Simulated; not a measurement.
**What a change of settings does: VIr**

First run: DFT, PBE, PAW with the program's default frozen-core files, scalar-relativistic.

Command: `dft run input.yaml --threads 2 --pin off --max-ram 6144MiB --backend cpu --events-out ev --progress --plain --runs-dir out` It took 14 s on 2 threads of Intel(R) Xeon(R) 6975P-C (Granite Rapids) (shared host), peak memory 0.77 GiB.

```yaml
crystal:
  lattice:
    - [2.9084147278, -3.3783901988, 0.0]
    - [2.9084147278, 3.3783901988, 0.0]
    - [0.0, 0.0, 2.8124597676]
  atoms:
    - { symbol: V, position: [0.2961130407, 0.2961130407, 0.0], spin: 1.5 }
    - { symbol: V, position: [0.7038869593, 0.7038869593, 0.0], spin: 1.5 }
    - { symbol: Ir, position: [0.7841227803, 0.2158772197, 0.5] }
    - { symbol: Ir, position: [0.2158772197, 0.7841227803, 0.5] }
magnetization:
  spin_polarized: true
kpoints:
  mp_grid: { grid: [8, 8, 13] }
scf:
  occupations: { method: fermi_dirac, width: 0.05 }
hamiltonian:
  xc: pbe
  pseudopotentials: { kind: paw }
output:
  forces: true
  stress: true
  eigenvalues: true
  populations: true
  write_density: true
  write_potential: true
  elf: true
  volumetric_format: npy
```

The cell comes from a relaxation on PAW files under the same functional, begun from a database entry that needn't be the ground state.

It converges in 12 SCF iterations at a pressure of 0.00 GPa, largest force 0.001 eV/Å, cell moment 0.00 μB, cutoff 420 eV.

A second input differs as follows:

```diff
   occupations: { method: fermi_dirac, width: 0.05 }
+  max_iter: 80
 hamiltonian:
   populations: true
-  write_density: true
-  write_potential: true
-  elf: true
-  volumetric_format: npy
+total_charge: 4
```

**Question.** What is wrong with it, and what does the program do?

**Answer.** The change was made to test a charge that the system can't hold. The run converges in 12 SCF iterations at a pressure of 59.4 GPa, largest force 1.941 eV/Å, cell moment 1.03 μB, cutoff 420 eV. A charged periodic cell stands on a neutralising background, which shapes its energy and pressure. Compare each number with the sound run's before taking it for a property of the system. The log ends:
```
  k-point 1 ↑: bands = ["-71.6800", "-71.6698", "-44.6416", "-44.5345", "-28.5479", "-28.5033", "-28.4194", "-28.3938", "-28.3317", "-28.3092", "-18.6899", "-18.3330", "-18.2865", "-18.2498", "-18.1843", "-18.0776", "13.1200", "15.6941", "15.8101", "15.9297", "16.0025", "18.2448", "18.2824", "18.9685", "18.9760", "19.3743", "19.9407", "20.0552", "20.7603", "20.8097", "21.1454", "21.1719", "21.3504", "21.8505", "22.7698", "22.8706"]
  k-point 2 ↑: bands = ["-71.6780", "-71.6679", "-44.6370", "-44.5299", "-28.5425", "-28.4980", "-28.4146", "-28.3897", "-28.3744", "-28.3519", "-18.6877", "-18.3311", "-18.2937", "-18.2852", "-18.2248", "-18.0752", "13.5535", "16.1030", "16.1339", "16.1869", "16.2059", "17.9326", "18.0738", "18.7959", "19.0714", "19.4346", "19.7083", "19.9003", "20.4008", "20.5383", "20.9596", "21.0869", "21.2985", "21.7416", "22.4472", "22.7546"]
  k-point 146 ↓: bands = ["-71.7075", "-71.7049", "-44.0671", "-43.9693", "-28.6300", "-28.6213", "-28.5834", "-28.5483", "-28.4393", "-28.4151", "-18.0284", "-17.9544", "-17.9534", "-17.8703", "-17.7769", "-17.3756", "15.6821", "15.7659", "15.8634", "15.8887", "16.7511", "17.1441", "17.9913", "18.0078", "19.7747", "20.8742", "21.0039", "21.7513", "21.7944", "22.2591", "22.3628", "22.5199", "22.6832", "23.1783", "23.3877", "23.4328"]
--- Löwdin populations: 4 sites ---
  site symbol       q [e]    m [muB]
     0      V     11.8340     0.6060
     1      V     11.8340     0.6060
     2     Ir     16.0380    -0.0971
     3     Ir     16.0380    -0.0971
  spilling = 0.004572 (of n_electrons = 56.000000)
```
